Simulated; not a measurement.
input.yaml

```yaml
crystal:
  lattice:
    - [4.7727297598, 0.0, 0.0]
    - [-2.3863648799, 4.1333052174, 0.0]
    - [0.0, 0.0, 2.9256833427]
  atoms:
    - { symbol: Ge, position: [0.0, 0.0, 0.0] }
    - { symbol: Ge, position: [0.3333333333, 0.6666666667, 0.5] }
    - { symbol: Ge, position: [0.6666666667, 0.3333333333, 0.5] }
hamiltonian:
  xc: rpbe
  pseudopotentials:
    kind: paw
    paw:
      Ge: "pseudopotentials/Ge.paw"
basis:
  ecutwfc: 420
  fft_grid_basis: typed
kpoints:
  mp_grid: { grid: [8, 8, 11], shift: [0, 0, 0] }
magnetization:
  spin_polarized: false
scf:
  occupations: { method: fermi_dirac, width: 0.1 }
relax:
  max_steps: 60
  f_tol: 0.01
  cell: {}
output:
  write_density: true
  write_potential: true
  elf: true
  volumetric_format: npy
```

Terminal output

```
Engine: dft, aarch64-unknown-linux-gnu
Pseudopotentials: kind: paw
Pseudopotential: Ge, paw, valence charge 14, recommended cutoff 420 eV (normal) 
Functional definition: RPBE
  parameter kappa = 0.804
  parameter beta = 0.06672455060314922
  exchange = rpbe_x(kappa = kappa, mu = beta*pi^2/3)
  correlation = pbe_c(beta = beta)
Crystal: 3 atoms, lattice volume = 57.715 Å³
Basis set: ecut = 420 eV, 1119 PW (Γ), exchange–correlation on 64×64×40 points (8 copies of the dense FFT grid, shifted against one another)
Bands: 26, of which v1, the nominal top of the filled ones, is band 21 counted from 1 (20 counted from 0)
Symmetry: 24 space group operations
Space group: P6/mmm (ITA 191), of the structure as read, at distance tolerance 3.9e-5 Å
k-points: 60 of 704
Non-local potential: Ge, projectors of the file, l = 0: 2, l = 1: 2, l = 2: 3, l = 3: 1
PAW form: soft (Blöchl's): semilocal exchange-correlation on the pseudo side does not see the compensation charge
PAW frozen core: Ge, regenerated for the run's functional, and the local potential with it (the file was generated under x = pbe(κ = 0.804, μ = 0.2195149727645171), c = pbe(β = 0.06672455060314922))
PAW one-centre angular grid: Ge, 590 points (default); XC on 64 Gauss nodes
Initial density: superposition of atomic densities (neutral atoms: chi_scale 0, normalization atom), corrected by the library's trained network
Initial wavefunctions: pseudopotential atomic-orbital guess
Functional: x = rpbe, c = pbe(β = 0.06672455060314922)
SCF iter   1: F=—  HF=-12901.045936 eV  |F-HF|=—  |Δ(HF+E_count)|=         —  Δρ=3.10e-3  dr2=3.58e-3  ethr=1.77e-3  ⟨swp⟩=5.4  Hψ=5745  notcnv=0
SCF iter   2: F=—  HF=-12901.044277 eV  |F-HF|=—  |Δ(HF+E_count)|=   1.66e-3  Δρ=1.59e-3  dr2=1.75e-3  ethr=8.52e-6  ⟨swp⟩=2.0  Hψ=3222  notcnv=0
SCF iter   3: F=—  HF=-12901.043943 eV  |F-HF|=—  |Δ(HF+E_count)|=   3.34e-4  Δρ=6.13e-4  dr2=1.09e-4  ethr=4.18e-6  ⟨swp⟩=2.6  Hψ=2403  notcnv=0
SCF iter   4: F=—  HF=-12901.043940 eV  |F-HF|=—  |Δ(HF+E_count)|=   3.27e-6  Δρ=1.04e-4  dr2=2.79e-6  ethr=2.59e-7  ⟨swp⟩=2.3  Hψ=2744  notcnv=0
SCF iter   5: F=—  HF=-12901.043987 eV  |F-HF|=—  |Δ(HF+E_count)|=   4.73e-5  Δρ=1.99e-5  dr2=9.69e-8  ethr=6.65e-9  ⟨swp⟩=2.0  Hψ=2825  notcnv=0
SCF iter   6: F=-12901.043987 eV  HF=-12901.043987 eV  |F-HF|=8.39e-9  |Δ(HF+E_count)|=   2.90e-8  Δρ=4.94e-6  dr2=6.30e-9  ethr=2.31e-10  ⟨swp⟩=7.0  Hψ=9261  notcnv=0
SCF 1 converged in 6 iterations: F = -12901.043987 eV  dr2 = 6.30e-9
relax step   1: F+E_penalty+E_count = -12901.04398711 eV  Δ(F+E_penalty+E_count) = +0.000e0 eV  max|allowed force component| = 1.665e-16 eV/Å  Δτ_max = 0.0000 Å  P = +2.612 GPa  Ω = 57.715 Å³  (6 SCF iters, dr2 threshold 1.00e-7 eV, accepted)
...
basis re-selected at this cell: Δ(F+E_penalty+E_count) = -5.674e-4 eV, ΔP = +0.018 GPa vs the last step (what re-selecting the basis moved, of the pressure what is left beyond the Pulay correction that the steps carried, after the strain that the cell walked since its last selection, with what the two solves' SCF thresholds leave and, on support functions, any second-order correction that the steps lacked; it is no measure of the basis error at this ecutwfc). The dense FFT grid was sized anew with the basis: this SCF ran on 36×36×20 points, the steps before it on 32×32×20, so part of this shift can come from that change (see relax.cell in the input reference). This SCF's stress stands 2.81e-2 GPa from its target on what of the cell is left free (relax.cell.stress_tol is 5.00e-2 GPa) and its largest allowed force component is 6.01e-17 eV/Å (relax.f_tol is 1.00e-2 eV/Å): within both
SCF converged after 7 iterations
Free energy (F): -12901.111418 eV
Harris-Foulkes:  -12901.111418 eV  (|F-HF|=0.00e0)
Internal energy: -12901.067485 eV  (E = F + TS)
E sigma→0 (E₀):  -12901.089451 eV
Entropy (-TS):   -0.043933 eV (-14.644 meV/atom)
Fermi energy:    10.387083 eV
--- Per-component energies (eV) ---
  E_band       = -365.025504
  E_kinetic    = 327.950910
  E_local      = -6518.844036  (includes V_loc(G=0)·N_el)
  E_nonlocal   = 1243.529081
  E_hartree    = 2843.735916
  E_xc         = -225.812750
  E_vxc        = -191.538517  (∫ρ·V_xc dr)
  E_paw        = -6064.795498  (= ΣΔE_a)
  E_vpaw       = -913.595907  (= ΣTr[D̂ρ^β])
  E_aug_tail   = 0.000891  (compensation charges beyond the density's cutoff)
  E_ewald      = -4506.286280
  E_core_change = -0.545719  (= ΣΔE_core)
  E_smearing   = -0.043933  (= −TS)
  E_closure    = -0.000000  (closes the sum)
  Σ components = -12901.111418   (vs F -12901.111418, Δ=0.00e0)
--- Forces (eV/Å), atoms counted from 1 ---
  atom   1  Ge     0.00000000    -0.00000000     0.00000000
  atom   2  Ge     0.00000000    -0.00000000     0.00000000
  atom   3  Ge     0.00000000     0.00000000    -0.00000000
  max |Σ_I F_I| component: 2.78e-17 eV/Å
--- Stress (GPa, compression-positive) ---
        0.028133       0.000000      -0.000000
        0.000000       0.028133       0.000000
       -0.000000       0.000000      -0.002450
  P = ⅓ Tr σ = 0.0179 GPa (0.179 kbar)
--- Band table (eV; the first three rows and the last of 60) ---
  k-point 0: bands = ["-14.4866", "-14.4266", "-14.4266", "-14.3807", "-14.3807", "-14.2783", "-14.2284", "-14.2029", "-14.2029", "-14.1640", "-14.1640", "-14.1562", "-14.1562", "-14.1289", "-14.1289", "-2.3033", "3.6033", "3.8763", "7.3174", "7.3174", "7.4066", "7.4066", "15.5754", "18.5569", "18.5569", "19.3187"]
  k-point 1: bands = ["-14.4745", "-14.4264", "-14.4264", "-14.3856", "-14.3856", "-14.2668", "-14.2160", "-14.2025", "-14.2025", "-14.1631", "-14.1631", "-14.1604", "-14.1604", "-14.1328", "-14.1328", "-2.1486", "3.7349", "4.0238", "7.4627", "7.4627", "7.5665", "7.5665", "13.7185", "18.4961", "18.4961", "18.8019"]
  k-point 2: bands = ["-14.4421", "-14.4261", "-14.4261", "-14.3983", "-14.3983", "-14.2360", "-14.2014", "-14.2014", "-14.1827", "-14.1717", "-14.1717", "-14.1609", "-14.1609", "-14.1431", "-14.1431", "-1.6848", "4.1136", "4.4671", "7.8894", "7.8894", "8.0434", "8.0434", "11.0264", "16.3392", "16.4865", "18.0282"]
  k-point 59: bands = ["-14.4357", "-14.4354", "-14.4210", "-14.4201", "-14.3412", "-14.2300", "-14.2162", "-14.1994", "-14.1948", "-14.1921", "-14.1816", "-14.1732", "-14.1231", "-14.0944", "-14.0898", "3.4678", "3.7000", "4.2669", "6.2354", "6.5956", "7.3312", "11.1972", "12.5589", "13.2687", "13.5872", "14.6347"]
--- Relaxed structure (6 steps of the walk, 6 accepted, 1 SCFs on fresh bases) ---
  F+E_penalty+E_count = -12901.11141784 eV   max|allowed force component| = 6.014e-17 eV/Å   (the final SCF, on the basis selected at the relaxed cell)
  cell:  # Å, volume = 59.5993 Å³
    - [4.946917634313198, -2.0296858661453494e-32, 1.902830499511265e-33]
    - [-2.473458817156599, 4.284156341744448, 1.2457841524744855e-33]
    - [1.1664350961753765e-33, 1.555246794900502e-33, 2.812167241561954]
  atoms:
    - { symbol: Ge, position: [5.818615349800416e-34, 1.7732136907367019e-34, 6.588873714519077e-83] }
    - { symbol: Ge, position: [0.3333333333333333, 0.6666666666666666, 0.5] }
    - { symbol: Ge, position: [0.6666666666666666, 0.3333333333333333, 0.5] }
```

The RPBE relaxation behind this (3 atoms in its input) took 18 s on 2 threads (processor not recorded). The program was a development build.
